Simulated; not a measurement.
# GdS in the wurtzite structure

The computed numbers are results of PBE+U (U_eff = 6 eV on Gd 4f), scalar-relativistic (collinear spin) in a plane-wave PAW code at 420 eV, Γ-centred 6×6×2 mesh, 0.05 eV Gaussian smearing; PAW files: the program's generated set soft_2.

```
CELL_PARAMETERS angstrom
4.10808 0.00000 0.00000
-2.05404 3.55770 0.00000
0.00000 0.00000 8.04856
ATOMIC_POSITIONS crystal
Gd 0.66667 0.33333 0.97883
Gd 0.33333 0.66667 0.47883
S 0.66667 0.33333 0.64637
S 0.33333 0.66667 0.14637
```

This is a trial structure: such lanthanide and actinide compounds mostly take the rock-salt structure.

Starting moments: Gd 7.9 μB on each such atom, all parallel.

The open shells were started in several ways at this geometry:
- carried from the relaxation
- from atoms, symmetry kept, no search for lower states
- from atoms, default search
- from atoms, wider search

Q: Do they end in different states?

A: No. All 4 end within 0.5 meV/atom, with a gap of zero (metallic), spin moments Gd 7.21 μB and occupations Gd1 up: 1.00 1.00 1.00 1.00 1.00 1.00 1.00; Gd1 down: 0.00 0.00 0.00 0.00 0.00 0.00 0.00; Gd2 up: 1.00 1.00 1.00 1.00 1.00 1.00 1.00; Gd2 down: 0.00 0.00 0.00 0.00 0.00 0.00 0.00.

These numbers lack spin–orbit coupling. Site moments are of spin, integrated over atomic spheres. The k-mesh is coarse, so small energy differences aren't converged.

Timing: 5 of the runs behind this (inputs of 4 atoms) took 6.8 s to 2.1 min of wall time each (median 11 s), on 2 threads of Arm Neoverse V2. Launch command: `dft run input.yaml --threads 2 --pin off --max-ram 2662MiB --backend cpu --events-out ev --progress --plain --runs-dir out`. The hosts were shared with other jobs. The program was a development build.
